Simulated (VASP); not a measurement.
## BAs in VASP 6.6.1, single-point calculation

INCAR

```
NELM = 74
PREC = Accurate
SIGMA = 0.02
NBANDS = 11
LASPH = .TRUE.
ISMEAR = -1
ISIF = 2
LREAL = .FALSE.
IBRION = -1
EDIFF = 1E-7
ENCUT = 520
NSW = 0
LWAVE = .FALSE.
GGA = PE
LCHARG = .FALSE.
```

KPOINTS

```
KPOINTS created by Atomic Simulation Environment
0
Gamma
8 8 8
0 0 0
```

POSCAR

```
B  As
 1.0000000000000000
    -0.0343233001250001    2.3918676037750002    2.3918676037753590
     2.3918676037750002   -0.0343233001250001    2.3918676037753590
     2.3575443036000001    2.3575443036000001   -0.0000000000492827
 B   As
   1   1
Cartesian
 -0.0000000000000580 -0.0000000000000580 -0.0055508510995682
  1.1787721518125580  1.1787721518125580  1.2014846529749272
```

The recommended PBE PAW datasets give the neutral cell 8 valence electrons.

Command

```
mpirun -np 1 vasp_std
```

OSZICAR

```
N       E                     dE             d eps       ncg     rms          rms(c)
DAV:   1     0.127443217024E+02    0.12744E+02   -0.37796E+03  2090   0.643E+02
DAV:   2    -0.112681632541E+02   -0.24012E+02   -0.22926E+02  2827   0.105E+02
DAV:   3    -0.120266834589E+02   -0.75852E+00   -0.75636E+00  2601   0.171E+01
DAV:   4    -0.120288682969E+02   -0.21848E-02   -0.21847E-02  2288   0.104E+00
DAV:   5    -0.120288716191E+02   -0.33222E-05   -0.33221E-05  2511   0.438E-02    0.491E+00
DAV:   6    -0.114609575376E+02    0.56791E+00   -0.15728E+00  2237   0.509E+00    0.238E+00
DAV:   7    -0.114021007256E+02    0.58857E-01   -0.19054E-01  2462   0.215E+00    0.982E-01
DAV:   8    -0.113953506430E+02    0.67501E-02   -0.20369E-02  2384   0.811E-01    0.990E-02
DAV:   9    -0.113956604827E+02   -0.30984E-03   -0.79742E-04  2390   0.163E-01    0.580E-02
DAV:  10    -0.113958128615E+02   -0.15238E-03   -0.19015E-04  2196   0.843E-02    0.118E-02
DAV:  11    -0.113958187262E+02   -0.58647E-05   -0.53986E-06  2556   0.158E-02    0.983E-03
DAV:  12    -0.113958191087E+02   -0.38245E-06   -0.24171E-06  2210   0.900E-03    0.265E-03
DAV:  13    -0.113958191563E+02   -0.47683E-07   -0.74031E-08  2252   0.179E-03
   1 F= -.11395819E+02 E0= -.11395819E+02  d E =-.190935E-10
```

From OUTCAR

```
k-points           NKPTS =     95   k-points in BZ     NKDIM =     95   number of bands    NBANDS=     11

   NELECT =       8.0000    total number of electrons

   dimension x,y,z NGX =    28 NGY =   28 NGZ =   28
   dimension x,y,z NGXF=    56 NGYF=   56 NGZF=   56

  energy-cutoff  :      520.00
  volume of cell :       27.36
      direct lattice vectors                 reciprocal lattice vectors
    -0.034323300  2.391867604  2.391867604    -0.206084360  0.206084360  0.209041671
     2.391867604 -0.034323300  2.391867604     0.206084360 -0.206084360  0.209041671
     2.357544304  2.357544304 -0.000000000     0.212085092  0.212085092 -0.209041671

 k-points in reciprocal lattice and weights: KPOINTS created by Atomic Simulation Env
   0.00000000  0.00000000  0.00000000       0.002
   0.12500000  0.00000000 -0.00000000       0.008
   0.25000000  0.00000000 -0.00000000       0.008
   0.37500000  0.00000000 -0.00000000       0.008
   0.50000000  0.00000000 -0.00000000       0.004
   0.12500000  0.12500000  0.00000000       0.004
   0.25000000  0.12500000 -0.00000000       0.008
   0.37500000  0.12500000 -0.00000000       0.008
   ...

 E-fermi :   6.5563

 k-point     1 :       0.0000    0.0000    0.0000
  band No.  band energies     occupation
      1      -9.2832      2.00000
      2       5.9809      2.00000
      3       6.0719      2.00000
      4       6.1926      2.00000
      5       9.1326      0.00000
      6       9.2653      0.00000
      7       9.5830      0.00000
      8      10.8127      0.00000
      9      15.6610      0.00000
     10      19.0129      0.00000
     11      19.0300      0.00000

 k-point     2 :       0.1250    0.0000   -0.0000
  band No.  band energies     occupation
      1      -9.0344      2.00000
      2       3.9993      2.00000
      3       5.6311      2.00000
      4       5.7715      2.00000
      5       9.4786      0.00000
      6       9.8863      0.00000
      7      10.1249      0.00000
      8      11.9349      0.00000
      9      16.5485      0.00000
     10      17.6752      0.00000
     11      17.8355      0.00000

 k-point     3 :       0.2500    0.0000   -0.0000
  band No.  band energies     occupation
      1      -8.3117      2.00000
      2       1.0537      2.00000
      3       4.9633      2.00000
      4       5.0726      2.00000
      5       9.2784      0.00000
      6      10.6523      0.00000
      7      10.8821      0.00000
      8      13.9144      0.00000
      9      17.1430      0.00000
     10      17.4786      0.00000
     11      17.5366      0.00000

 k-point     4 :       0.3750    0.0000   -0.0000
  band No.  band energies     occupation
      1      -7.2469      2.00000
      2      -1.4677      2.00000
      3       4.4941      2.00000
      4       4.5736      2.00000
      5       9.0241      0.00000
      6      10.8831      0.00000
      7      11.0671      0.00000
      8      14.9317      0.00000
      9      17.8140      0.00000
     10      18.6023      0.00000
     11      18.9934      0.00000

 k-point     5 :       0.5000    0.0000   -0.0000
  band No.  band energies     occupation
      1      -6.5271      2.00000
      2      -2.6863      2.00000
      3       4.3318      2.00000
      4       4.3995      2.00000
      5       8.9315      0.00000
      6      10.8550      0.00000
      7      11.0298      0.00000
      8      15.0163      0.00000
      9      18.6930      0.00000
     10      20.3034      0.00000
     11      20.8415      0.00000

 ...

  Total        0.5057953      0.5057953      0.4808685      0.7479703     -0.0000000     -0.0000000
  in kB       29.6164802     29.6164802     28.1569061     43.7968587     -0.0000000     -0.0000000
  external PRESSURE =      29.1299555 kB  Pullay stress =       0.0000000 kB

 POSITION                                       TOTAL-FORCE (eV/Angst)
 -----------------------------------------------------------------------------------
      2.35754      2.35754      4.77818        -0.000000     -0.000000     -0.028641
      1.17877      1.17877      1.20148         0.000000      0.000000      0.028641
 -----------------------------------------------------------------------------------
    total drift:                               -0.000000     -0.000000      0.000247

  FREE ENERGIE OF THE ION-ELECTRON SYSTEM (eV)
  ---------------------------------------------------
  free  energy   TOTEN  =       -11.3958191563 eV

  energy  without entropy=      -11.3958191563  energy(sigma->0) =      -11.39581916
```

It converged. Results: gap between bands v and c on the k mesh 1.03 eV; least direct gap on the k mesh 2.94 eV; pressure 2.9 GPa; largest force 0.03 eV/Å. Band v is the last that the valence electrons fill when counted band by band, and c is the next.

On sound settings PBE gives a gap of 1.00 eV on its mesh and a pressure of 2.9 GPa for the intended cell.

The run took about 13 s on one core of a shared host (Intel Xeon 6975P-C) and held 0.17 GiB at most.
